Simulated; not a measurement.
This is a relaxation of cell and atoms with the program on Zn3CdSe4 in the borrowed Ca3CdO4 type (No. 65); the level of theory is r2SCAN+rVV10. The starting cell comes from a relaxation with PBEsol.

```yaml
crystal:
  lattice:
    - [3.805241326, -5.3514105962, 0.0]
    - [3.805241326, 5.3514105962, 0.0]
    - [0.0, 0.0, 3.8045903169]
  atoms:
    - { symbol: Zn, position: [0.5, 0.5, 0.0] }
    - { symbol: Zn, position: [0.5, 0.0, 0.5] }
    - { symbol: Zn, position: [0.0, 0.5, 0.5] }
    - { symbol: Cd, position: [0.0, 0.0, 0.0] }
    - { symbol: Se, position: [0.264128691, 0.735871309, 0.0] }
    - { symbol: Se, position: [0.255627104, 0.255627104, 0.5] }
    - { symbol: Se, position: [0.744372896, 0.744372896, 0.5] }
    - { symbol: Se, position: [0.735871309, 0.264128691, 0.0] }
kpoints:
  mp_grid: { grid: [4, 4, 6] }
hamiltonian:
  xc: r2scan
  dispersion: rvv10
scf:
  occupations: { method: fermi_dirac, width: 0.03 }
relax:
  f_tol: 0.01
  cell: {}
  max_steps: 120
```

The trajectory has 7 recorded frames, each with positions in Å and forces in eV/Å. The last, and any step after a large change of cell, is solved on a basis re-selected at its cell; pressure is positive in compression.

Step 1: energy 0.0 meV/atom from step 1, largest force component 0.065 eV/Å, pressure +1.09 GPa
```xyz
8
Lattice="3.8052 -5.3514 0.0000 3.8052 5.3514 0.0000 0.0000 0.0000 3.8046" Properties=species:S:1:pos:R:3:forces:R:3 pbc="T T T"
Zn    3.8052    0.0000    0.0000    0.0000    0.0000    0.0000
Zn    1.9026   -2.6757    1.9023    0.0000    0.0000    0.0000
Zn    1.9026    2.6757    1.9023    0.0000    0.0000    0.0000
Cd    0.0000    0.0000    0.0000    0.0000    0.0000    0.0000
Se    3.8052    2.5245    0.0000    0.0000    0.0646    0.0000
Se    1.9454    0.0000    1.9023    0.0178    0.0000    0.0000
Se    5.6650    0.0000    1.9023   -0.0178    0.0000    0.0000
Se    3.8052   -2.5245    0.0000    0.0000   -0.0646    0.0000
```

Step 2: energy -0.7 meV/atom from step 1, largest force component 0.045 eV/Å, pressure -0.47 GPa
```xyz
8
Lattice="3.8273 -5.3735 0.0000 3.8273 5.3735 0.0000 0.0000 0.0000 3.8379" Properties=species:S:1:pos:R:3:forces:R:3 pbc="T T T"
Zn    3.8273    0.0000    0.0000    0.0000    0.0000    0.0000
Zn    1.9137   -2.6867    1.9190    0.0000    0.0000    0.0000
Zn    1.9137    2.6867    1.9190    0.0000    0.0000    0.0000
Cd    0.0000    0.0000    0.0000    0.0000    0.0000    0.0000
Se    3.8273    2.5393    0.0000    0.0000    0.0447    0.0000
Se    1.9628    0.0000    1.9190   -0.0445    0.0000    0.0000
Se    5.6918    0.0000    1.9190    0.0445    0.0000    0.0000
Se    3.8273   -2.5393    0.0000    0.0000   -0.0447    0.0000
```

Step 3: energy -0.9 meV/atom from step 1, largest force component 0.016 eV/Å, pressure -0.03 GPa
```xyz
8
Lattice="3.8238 -5.3631 0.0000 3.8238 5.3631 0.0000 0.0000 0.0000 3.8280" Properties=species:S:1:pos:R:3:forces:R:3 pbc="T T T"
Zn    3.8238    0.0000    0.0000    0.0000    0.0000    0.0000
Zn    1.9119   -2.6815    1.9140    0.0000    0.0000    0.0000
Zn    1.9119    2.6815    1.9140    0.0000    0.0000    0.0000
Cd    0.0000    0.0000    0.0000    0.0000    0.0000    0.0000
Se    3.8238    2.5388    0.0000    0.0000    0.0089    0.0000
Se    1.9564    0.0000    1.9140    0.0161    0.0000    0.0000
Se    5.6912    0.0000    1.9140   -0.0161    0.0000    0.0000
Se    3.8238   -2.5388    0.0000    0.0000   -0.0089    0.0000
```

Step 4: energy -0.9 meV/atom from step 1, largest force component 0.011 eV/Å, pressure 0.00 GPa
```xyz
8
Lattice="3.8227 -5.3612 0.0000 3.8227 5.3612 0.0000 0.0000 0.0000 3.8283" Properties=species:S:1:pos:R:3:forces:R:3 pbc="T T T"
Zn    3.8227    0.0000    0.0000    0.0000    0.0000    0.0000
Zn    1.9114   -2.6806    1.9141    0.0000    0.0000    0.0000
Zn    1.9114    2.6806    1.9141    0.0000    0.0000    0.0000
Cd    0.0000    0.0000    0.0000    0.0000    0.0000    0.0000
Se    3.8227    2.5392    0.0000    0.0000    0.0108    0.0000
Se    1.9576    0.0000    1.9141    0.0090    0.0000    0.0000
Se    5.6879    0.0000    1.9141   -0.0090    0.0000    0.0000
Se    3.8227   -2.5392    0.0000    0.0000   -0.0108    0.0000
```

Step 5: energy -0.9 meV/atom from step 1, largest force component 0.030 eV/Å, pressure -0.03 GPa
```xyz
8
Lattice="3.8214 -5.3644 0.0000 3.8214 5.3644 0.0000 0.0000 0.0000 3.8277" Properties=species:S:1:pos:R:3:forces:R:3 pbc="T T T"
Zn    3.8214    0.0000    0.0000    0.0000    0.0000    0.0000
Zn    1.9107   -2.6822    1.9138    0.0000    0.0000    0.0000
Zn    1.9107    2.6822    1.9138    0.0000    0.0000    0.0000
Cd    0.0000    0.0000    0.0000    0.0000    0.0000    0.0000
Se    3.8214    2.5483    0.0000    0.0000   -0.0175    0.0000
Se    1.9590    0.0000    1.9138    0.0297    0.0000    0.0000
Se    5.6838    0.0000    1.9138   -0.0297    0.0000    0.0000
Se    3.8214   -2.5483    0.0000    0.0000    0.0175    0.0000
```

Step 6: energy -0.9 meV/atom from step 1, largest force component 0.004 eV/Å, pressure +0.01 GPa
```xyz
8
Lattice="3.8233 -5.3616 0.0000 3.8233 5.3616 0.0000 0.0000 0.0000 3.8258" Properties=species:S:1:pos:R:3:forces:R:3 pbc="T T T"
Zn    3.8233    0.0000    0.0000    0.0000    0.0000    0.0000
Zn    1.9116   -2.6808    1.9129    0.0000    0.0000    0.0000
Zn    1.9116    2.6808    1.9129    0.0000    0.0000    0.0000
Cd    0.0000    0.0000    0.0000    0.0000    0.0000    0.0000
Se    3.8233    2.5472    0.0000    0.0000   -0.0022    0.0000
Se    1.9635    0.0000    1.9129    0.0040    0.0000    0.0000
Se    5.6831    0.0000    1.9129   -0.0040    0.0000    0.0000
Se    3.8233   -2.5472    0.0000    0.0000    0.0022    0.0000
```

Step 7: energy -1.0 meV/atom from step 1, largest force component 0.004 eV/Å, pressure +0.01 GPa
```xyz
8
Lattice="3.8233 -5.3616 0.0000 3.8233 5.3616 0.0000 0.0000 0.0000 3.8258" Properties=species:S:1:pos:R:3:forces:R:3 pbc="T T T"
Zn    3.8233    0.0000    0.0000    0.0000    0.0000    0.0000
Zn    1.9116   -2.6808    1.9129    0.0000    0.0000    0.0000
Zn    1.9116    2.6808    1.9129    0.0000    0.0000    0.0000
Cd    0.0000    0.0000    0.0000    0.0000    0.0000    0.0000
Se    3.8233    2.5472    0.0000    0.0000   -0.0021    0.0000
Se    1.9635    0.0000    1.9129    0.0041    0.0000    0.0000
Se    5.6831    0.0000    1.9129   -0.0041    0.0000    0.0000
Se    3.8233   -2.5472    0.0000    0.0000    0.0021    0.0000
```

In 6 steps the volume changed by +1.2 %; between the first SCF and the last, each on a basis chosen for its cell, the energy fell by 1.0 meV an atom. Final cell: space group Cmmm (No. 65), orthorhombic; a = 7.647 Å, b = 10.723 Å, c = 3.826 Å in the conventional setting, 19.61 Å³ an atom. Around Zn lie 6 Se at 2.55–2.67 Å; around Zn lie 6 Se at 2.68–2.71 Å; around Cd lie 6 Se at 2.74–2.81 Å; around Se lie 5 Zn at 2.55–2.71 Å and 1 Cd at 2.81 Å; around Se lie 4 Zn at 2.67–2.68 Å and 2 Cd at 2.74 Å.

Run as `dft run input.yaml --threads 4 --pin off --max-ram 4608MiB --backend cpu --events-out ev --progress --plain --runs-dir out`. Wall time 78 s on 4 threads of Arm Neoverse V2 (shared host), load about 0.9 per core; peak host memory 1.2 GiB.

The structure was generated, not taken from experiment, and needn't be the ground state; spin polarisation is off.
